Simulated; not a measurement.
input.yaml

```yaml
crystal:
  lattice:
    - [-3.386666635, 3.3866769175, 1.830487595]
    - [3.3866769175, -3.386666635, 1.830487595]
    - [3.3884719598, 3.3884719598, -1.8304687626]
  atoms:
    - { symbol: Ca, position: [0.9999955831, 4.4169e-06, 0.0] }
    - { symbol: Ca, position: [0.7500044169, 0.2499955831, 0.5] }
hamiltonian:
  xc: rpbe
  pseudopotentials:
    kind: paw
    paw:
      Ca: "pseudopotentials/Ca.paw"
basis:
  ecutwfc: 420
  fft_grid_basis: typed
kpoints:
  mp_grid: { grid: [11, 11, 7], shift: [0, 0, 0] }
magnetization:
  spin_polarized: false
scf:
  occupations: { method: fermi_dirac, width: 0.1 }
  lower_state_search: "off"
output:
  stress: true
```

Terminal output

```
Warning: 4 symmetry operations that the atoms keep within the bar at which the run's group was sought (crystal.symmetry.tolerance 1.0e-5, or twice it) were not taken beside the 4 unitary ones that the detection took (of a slab, those that keep its plane). If the more symmetric cell is meant, write the vectors of crystal.lattice to more decimals, or, with the positions in fractional coordinates, give it by lengths and angles (which lays the cell in the standard orientation, to which the deck's other Cartesian keys then refer), with the lengths that are meant to be equal typed equal, the angles likewise, and each angle that the symmetry fixes typed at its exact value (of a frozen-density pass: in the run whose state it reads). The detection then takes those 4 too, where the atoms keep them as a group. The lattice (crystal.lattice as typed, or as saved on a frozen-density pass laid at its state's geometry) misses each of them by more than the tolerance, the farthest off changing a squared length by the fraction 1.6e-5. The run does not impose them: its cell is that one, or, where this deck is also told that its lattice was moved onto its group, that cell laid onto the operations that were taken. If the cell is strained on purpose, what lies past the tolerance is rightly left out.
Engine: dft, aarch64-unknown-linux-gnu
Pseudopotentials: kind: paw
Pseudopotential: Ca, paw, valence charge 10, recommended cutoff 420 eV (normal) 
Functional definition: RPBE
  parameter kappa = 0.804
  parameter beta = 0.06672455060314922
  exchange = rpbe_x(kappa = kappa, mu = beta*pi^2/3)
  correlation = pbe_c(beta = beta)
Crystal: 2 atoms, lattice volume = 84.024 Å³
Basis set: ecut = 420 eV, 1627 PW (Γ)
Bands: 14, of which v1, the nominal top of the filled ones, is band 10 counted from 1 (9 counted from 0)
Symmetry: 4 space group operations
Space group: C2/c (ITA 15), of the structure as read, at distance tolerance 4.4e-5 Å
k-points: 234 of 847
Non-local potential: Ca, projectors of the file, l = 0: 3, l = 1: 2, l = 2: 2
PAW form: soft (Blöchl's): semilocal exchange-correlation on the pseudo side does not see the compensation charge
PAW frozen core: Ca, regenerated for the run's functional, and the local potential with it (the file was generated under x = pbe(κ = 0.804, μ = 0.2195149727645171), c = pbe(β = 0.06672455060314922))
PAW one-centre angular grid: Ca, 110 points (default); XC on 64 Gauss nodes
Initial density: superposition of atomic densities (neutral atoms: chi_scale 0, normalization atom), corrected by the library's trained network
Initial wavefunctions: pseudopotential atomic-orbital guess
Functional: x = rpbe, c = pbe(β = 0.06672455060314922)
SCF iter   1: F=—  HF=-3641.933454 eV  |F-HF|=—  |Δ(HF+E_count)|=         —  Δρ=2.48e-3  dr2=7.99e-3  ethr=1.77e-3  ⟨swp⟩=6.6  Hψ=20764  notcnv=0
SCF iter   2: F=—  HF=-3641.934693 eV  |F-HF|=—  |Δ(HF+E_count)|=   1.24e-3  Δρ=1.65e-3  dr2=3.88e-3  ethr=3.99e-5  ⟨swp⟩=1.0  Hψ=5160  notcnv=0
SCF iter   3: F=—  HF=-3641.934985 eV  |F-HF|=—  |Δ(HF+E_count)|=   2.92e-4  Δρ=3.59e-4  dr2=2.46e-4  ethr=1.94e-5  ⟨swp⟩=1.1  Hψ=3365  notcnv=0
SCF iter   4: F=—  HF=-3641.934948 eV  |F-HF|=—  |Δ(HF+E_count)|=   3.71e-5  Δρ=8.98e-5  dr2=3.19e-6  ethr=1.23e-6  ⟨swp⟩=2.3  Hψ=4466  notcnv=0
SCF iter   5: F=—  HF=-3641.934953 eV  |F-HF|=—  |Δ(HF+E_count)|=   5.25e-6  Δρ=1.42e-5  dr2=1.66e-7  ethr=1.59e-8  ⟨swp⟩=2.6  Hψ=5782  notcnv=0
SCF iter   6: F=-3641.934954 eV  HF=-3641.934954 eV  |F-HF|=4.22e-9  |Δ(HF+E_count)|=   7.39e-8  Δρ=4.08e-6  dr2=1.50e-8  ethr=5.00e-10  ⟨swp⟩=4.0  Hψ=11044  notcnv=0
SCF 1 converged in 6 iterations: F = -3641.934954 eV  dr2 = 1.50e-8
SCF converged after 6 iterations
Free energy (F): -3641.934954 eV
Harris-Foulkes:  -3641.934954 eV  (|F-HF|=4.22e-9)
Internal energy: -3641.843919 eV  (E = F + TS)
E sigma→0 (E₀):  -3641.889436 eV
Entropy (-TS):   -0.091035 eV (-45.517 meV/atom)
Fermi energy:    5.003808 eV
--- Per-component energies (eV) ---
  E_band       = -351.326848
  E_kinetic    = 552.302831
  E_local      = -1714.729464  (includes V_loc(G=0)·N_el)
  E_nonlocal   = 125.275462
  E_hartree    = 576.537429
  E_xc         = -273.282420
  E_vxc        = -339.449886  (∫ρ·V_xc dr)
  E_paw        = -1723.923249  (= ΣΔE_a)
  E_vpaw       = -127.799094  (= ΣTr[D̂ρ^β])
  E_aug_tail   = -0.000013  (compensation charges beyond the density's cutoff)
  E_ewald      = -1183.922011
  E_core_change = -0.102483  (= ΣΔE_core)
  E_smearing   = -0.091035  (= −TS)
  E_closure    = 0.000000  (closes the sum)
  Σ components = -3641.934954   (vs F -3641.934954, Δ=0.00e0)
--- Stress (GPa, compression-positive) ---
        1.111746       0.008722       0.001160
        0.008722       1.111746       0.001160
        0.001160       0.001160       1.249552
  P = ⅓ Tr σ = 1.1577 GPa (11.577 kbar)
```

Command:

```sh
dft run input.yaml --threads 2 --pin off --max-ram 5120MiB --backend cpu --events-out ev --progress --plain --runs-dir out
```

On 2 threads of Arm Neoverse V2 (shared host) this took about 4.9 s of wall time and 9.7 s of CPU time.
